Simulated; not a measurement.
input.yaml

```yaml
crystal:
  lattice:
    - [0.0, 2.0519023311, 2.0519023311]
    - [2.0519023311, 0.0, 2.0519023311]
    - [2.0519023311, 2.0519023311, 0.0]
  atoms:
    - { symbol: Ag, position: [0.0, 0.0, 0.0] }
hamiltonian:
  xc: r2scan
  pseudopotentials:
    kind: paw
    paw:
      Ag: "pseudopotentials/Ag.paw"
basis:
  ecutwfc: 500
  fft_grid_basis: typed
kpoints:
  mp_grid: { grid: [13, 13, 13], shift: [0, 0, 0] }
magnetization:
  spin_polarized: false
scf:
  occupations: { method: cold, width: 0.1 }
  lower_state_search: "off"
output:
  stress: true
```

Terminal output

```
Engine: dft, x86_64-unknown-linux-gnu
Pseudopotentials: kind: paw
Pseudopotential: Ag, paw, valence charge 19, recommended cutoff 500 eV (meta_gga) 
Functional definition: r2SCAN
  parameter k0 = 0.174
  parameter k1 = 0.065
  parameter a1 = 4.9479
  exchange = r2scan_x(k0 = k0, k1 = k1, a1 = a1)
  correlation = r2scan_c
Crystal: 1 atoms, lattice volume = 17.278 Å³
Basis set: ecut = 500 eV, 411 PW (Γ), exchange–correlation on 96×96×96 points (64 copies of the dense FFT grid, shifted against one another)
Bands: 14, of which v1, the nominal top of the filled ones, is band 10 counted from 1 (9 counted from 0)
Symmetry: 48 space group operations
Space group: Fm-3m (ITA 225), of the structure as read, at distance tolerance 2.6e-5 Å
k-points: 84 of 2197
Non-local potential: Ag, projectors of the file, l = 0: 3, l = 1: 2, l = 2: 2, l = 3: 1
PAW form: soft (Blöchl's): semilocal exchange-correlation on the pseudo side does not see the compensation charge
PAW frozen core: Ag, regenerated for the run's functional (the file was generated under x = pbe(κ = 0.804, μ = 0.2195149727645171), c = pbe(β = 0.06672455060314922))
PAW one-centre angular grid: Ag, 590 points (default); XC on 160 Gauss nodes
Initial density: superposition of atomic densities (neutral atoms: chi_scale 0, normalization atom), corrected by the library's trained network
Initial wavefunctions: pseudopotential atomic-orbital guess
Functional: x = r2scan, c = r2scan; τ floored in thin density (d = 2e-4 eV/Å³)
SCF iter   1: F=—  HF=-7603.945046 eV  |F-HF|=—  |Δ(HF+E_count)|=         —  Δρ=1.05e-2  dr2=1.74e-2  dr2_τ=5.90e-4  ethr=1.77e-3  ⟨swp⟩=4.5  Hψ=5963  notcnv=0
SCF iter   2: F=—  HF=-7603.941920 eV  |F-HF|=—  |Δ(HF+E_count)|=   3.13e-3  S|Δr|=    0.00e0  Δρ=5.30e-3  dr2=3.23e-3  dr2_τ=4.33e-4  ethr=9.17e-5  ⟨swp⟩=1.0  Hψ=1850  notcnv=0
SCF iter   3: F=—  HF=-7603.942096 eV  |F-HF|=—  |Δ(HF+E_count)|=   1.75e-4  S|Δr|=    0.00e0  Δρ=1.44e-3  dr2=3.75e-4  dr2_τ=1.05e-5  ethr=1.70e-5  ⟨swp⟩=1.0  Hψ=1148  notcnv=0
SCF iter   4: F=—  HF=-7603.942072 eV  |F-HF|=—  |Δ(HF+E_count)|=   2.42e-5  S|Δr|=    0.00e0  Δρ=3.12e-4  dr2=1.13e-5  dr2_τ=9.73e-7  ethr=1.97e-6  ⟨swp⟩=2.0  Hψ=1576  notcnv=0
SCF iter   5: F=—  HF=-7603.942064 eV  |F-HF|=—  |Δ(HF+E_count)|=   7.73e-6  S|Δr|=    0.00e0  Δρ=6.89e-5  dr2=6.17e-7  dr2_τ=2.42e-8  ethr=5.97e-8  ⟨swp⟩=2.6  Hψ=1962  notcnv=0
SCF iter   6: F=-7603.942064 eV  HF=-7603.942064 eV  |F-HF|=2.91e-9  |Δ(HF+E_count)|=   8.66e-9  S|Δr|=    0.00e0  Δρ=7.28e-6  dr2=6.02e-9  dr2_τ=3.03e-10  ethr=5.26e-10  ⟨swp⟩=4.0  Hψ=3540  notcnv=0
SCF 1 converged in 6 iterations: F = -7603.942064 eV  dr2 = 6.02e-9
SCF converged after 6 iterations
Stability not checked: this state was not tested for a lower state beside it, because cold or Methfessel-Paxton smearing, or corrected tetrahedra, fill the levels in a way that the test cannot read (fill_not_monotonic; see scf.lower_state_search)
Free energy (F): -7603.942064 eV
Harris-Foulkes:  -7603.942064 eV  (|F-HF|=2.91e-9)
Internal energy: -7603.941055 eV  (E = F + TS)
E sigma→0 (E₀):  -7603.941728 eV
Entropy (-TS):   -0.001009 eV (-1.009 meV/atom)
Fermi energy:    17.279482 eV
--- Per-component energies (eV) ---
  E_band       = -259.442497
  E_kinetic    = 528.000170
  E_local      = -2218.652634  (includes V_loc(G=0)·N_el)
  E_nonlocal   = 81.222569
  E_hartree    = 1010.583124
  E_xc         = -178.449587
  E_vxc        = -262.908563  (∫ρ·V_xc dr)
  E_paw        = -3922.322747  (= ΣΔE_a)
  E_vpaw       = -427.203023  (= ΣTr[D̂ρ^β])
  E_aug_tail   = 0.000065  (compensation charges beyond the density's cutoff)
  E_vtau       = 18.928825  (kinetic-family band-sum trace: ∫τ·v_τ [+ j·A + Jᵃ·Aᵃ] dr)
  E_ewald      = -2903.812704
  E_core_change = -0.509311  (= ΣΔE_core)
  E_smearing   = -0.001009  (= −TS)
  E_closure    = -0.000000  (closes the sum)
  Σ components = -7603.942064   (vs F -7603.942064, Δ=0.00e0)
--- Stress (GPa, compression-positive) ---
       -0.196757       0.000000       0.000000
       -0.000000      -0.196757       0.000000
       -0.000000       0.000000      -0.196757
  P = ⅓ Tr σ = -0.1968 GPa (-1.968 kbar)
```

Launched by

```sh
dft run input.yaml --threads 2 --pin off --max-ram 5120MiB --backend cpu --events-out ev --progress --plain --runs-dir out
```

On 2 threads of Intel(R) Xeon(R) Platinum 8259CL CPU @ 2.50GHz (Skylake/Cascade Lake) (shared host) this took about 1.4 s of wall time and 2.5 s of CPU time, with 0.4 GiB at the peak.
